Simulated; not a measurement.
Input

```yaml
crystal:
  lattice:
    - [0.0, 3.5391707861, 3.5391707861]
    - [3.5391707861, 0.0, 3.5391707861]
    - [3.5391707861, 3.5391707861, 0.0]
  atoms:
    - { symbol: Sb, position: [0.125, 0.125, 0.125] }
    - { symbol: Sb, position: [0.875, 0.875, 0.875] }
hamiltonian:
  xc: rpbe
  pseudopotentials:
    kind: paw
    paw:
      Sb: "pseudopotentials/Sb.paw"
basis:
  ecutwfc: 420
  fft_grid_basis: typed
kpoints:
  mp_grid: { grid: [13, 13, 13], shift: [0, 0, 0] }
magnetization:
  spin_polarized: false
scf:
  occupations: { method: fermi_dirac, width: 0.1 }
output:
  write_density: true
  write_potential: true
  elf: true
  volumetric_format: npy
```

Terminal output

```
Engine: dft, x86_64-unknown-linux-gnu
Pseudopotentials: kind: paw
Pseudopotential: Sb, paw, valence charge 15, recommended cutoff 420 eV (normal) 
Functional definition: RPBE
  parameter kappa = 0.804
  parameter beta = 0.06672455060314922
  exchange = rpbe_x(kappa = kappa, mu = beta*pi^2/3)
  correlation = pbe_c(beta = beta)
Crystal: 2 atoms, lattice volume = 88.661 Å³
Basis set: ecut = 420 eV, 1759 PW (Γ)
Bands: 19, of which v1, the nominal top of the filled ones, is band 15 counted from 1 (14 counted from 0)
Symmetry: 48 space group operations
Space group: Fd-3m (ITA 227), of the structure as read, at distance tolerance 4.5e-5 Å
k-points: 84 of 2197
Non-local potential: Sb, projectors of the file, l = 0: 2, l = 1: 2, l = 2: 2, l = 3: 2
PAW form: soft (Blöchl's): semilocal exchange-correlation on the pseudo side does not see the compensation charge
PAW frozen core: Sb, regenerated for the run's functional, and the local potential with it (the file was generated under x = pbe(κ = 0.804, μ = 0.2195149727645171), c = pbe(β = 0.06672455060314922))
PAW one-centre angular grid: Sb, 590 points (default); XC on 64 Gauss nodes
Initial density: superposition of atomic densities (neutral atoms: chi_scale 0, normalization atom), corrected by the library's trained network
Initial wavefunctions: pseudopotential atomic-orbital guess
Functional: x = rpbe, c = pbe(β = 0.06672455060314922)
SCF iter   1: F=—  HF=-12985.890447 eV  |F-HF|=—  |Δ(HF+E_count)|=         —  Δρ=2.25e-3  dr2=4.11e-3  ethr=1.77e-3  ⟨swp⟩=6.3  Hψ=8270  notcnv=0
SCF iter   2: F=—  HF=-12985.889101 eV  |F-HF|=—  |Δ(HF+E_count)|=   1.35e-3  Δρ=9.09e-4  dr2=1.48e-3  ethr=1.37e-5  ⟨swp⟩=2.0  Hψ=3560  notcnv=0
SCF iter   3: F=—  HF=-12985.889791 eV  |F-HF|=—  |Δ(HF+E_count)|=   6.91e-4  Δρ=3.24e-4  dr2=1.43e-4  ethr=4.92e-6  ⟨swp⟩=2.0  Hψ=2027  notcnv=0
SCF iter   4: F=—  HF=-12985.889962 eV  |F-HF|=—  |Δ(HF+E_count)|=   1.71e-4  Δρ=5.72e-5  dr2=3.24e-6  ethr=4.77e-7  ⟨swp⟩=2.0  Hψ=2057  notcnv=0
SCF iter   5: F=—  HF=-12985.889973 eV  |F-HF|=—  |Δ(HF+E_count)|=   1.05e-5  Δρ=1.14e-5  dr2=7.34e-8  ethr=1.08e-8  ⟨swp⟩=3.1  Hψ=3306  notcnv=0
SCF iter   6: F=-12985.889973 eV  HF=-12985.889973 eV  |F-HF|=6.83e-9  |Δ(HF+E_count)|=   1.75e-7  Δρ=1.79e-6  dr2=2.17e-9  ethr=2.45e-10  ⟨swp⟩=2.6  Hψ=6221  notcnv=0
SCF 1 converged in 6 iterations: F = -12985.889973 eV  dr2 = 2.17e-9
SCF converged after 6 iterations
Free energy (F): -12985.889973 eV
Harris-Foulkes:  -12985.889973 eV  (|F-HF|=6.83e-9)
Internal energy: -12985.852920 eV  (E = F + TS)
E sigma→0 (E₀):  -12985.871447 eV
Entropy (-TS):   -0.037053 eV (-18.527 meV/atom)
Fermi energy:    5.609023 eV
--- Per-component energies (eV) ---
  E_band       = -464.213910
  E_kinetic    = 410.293533
  E_local      = -3998.931156  (includes V_loc(G=0)·N_el)
  E_nonlocal   = 721.804198
  E_hartree    = 1788.633201
  E_xc         = -275.399647
  E_vxc        = -189.280488  (∫ρ·V_xc dr)
  E_paw        = -9166.571667  (= ΣΔE_a)
  E_vpaw       = -985.367045  (= ΣTr[D̂ρ^β])
  E_aug_tail   = -0.000003  (compensation charges beyond the density's cutoff)
  E_ewald      = -2465.661736
  E_core_change = -0.019642  (= ΣΔE_core)
  E_smearing   = -0.037053  (= −TS)
  E_closure    = 0.000000  (closes the sum)
  Σ components = -12985.889973   (vs F -12985.889973, Δ=0.00e0)
--- Band table (eV; the first three rows and the last of 84) ---
  k-point 0: bands = ["-23.5895", "-23.5895", "-23.5895", "-23.5701", "-23.5701", "-23.5001", "-23.5001", "-23.4888", "-23.4888", "-23.4888", "-5.6270", "0.0670", "3.8716", "3.8716", "3.8716", "6.1248", "6.1248", "6.1248", "9.7779"]
  k-point 1: bands = ["-23.5905", "-23.5905", "-23.5890", "-23.5688", "-23.5688", "-23.5017", "-23.5017", "-23.4893", "-23.4875", "-23.4875", "-5.5884", "-0.0879", "3.8104", "3.8104", "3.8791", "6.2145", "6.2145", "6.2252", "9.9680"]
  k-point 2: bands = ["-23.5926", "-23.5926", "-23.5875", "-23.5658", "-23.5658", "-23.5051", "-23.5051", "-23.4909", "-23.4848", "-23.4848", "-5.4749", "-0.4896", "3.6611", "3.6611", "3.8500", "6.4375", "6.4375", "6.5622", "10.4471"]
  k-point 83: bands = ["-23.6068", "-23.6056", "-23.5537", "-23.5446", "-23.5390", "-23.5320", "-23.5294", "-23.5214", "-23.4707", "-23.4696", "-3.7795", "-3.3573", "2.0247", "2.2257", "6.0483", "6.4505", "8.1242", "8.3389", "11.2471"]
```

Run time: the run behind this (2 atoms in its input) needed 5.9 s of wall time on 2 threads of Intel Xeon Platinum 8259CL (Skylake/Cascade Lake). The host was shared, and the program was a development build.
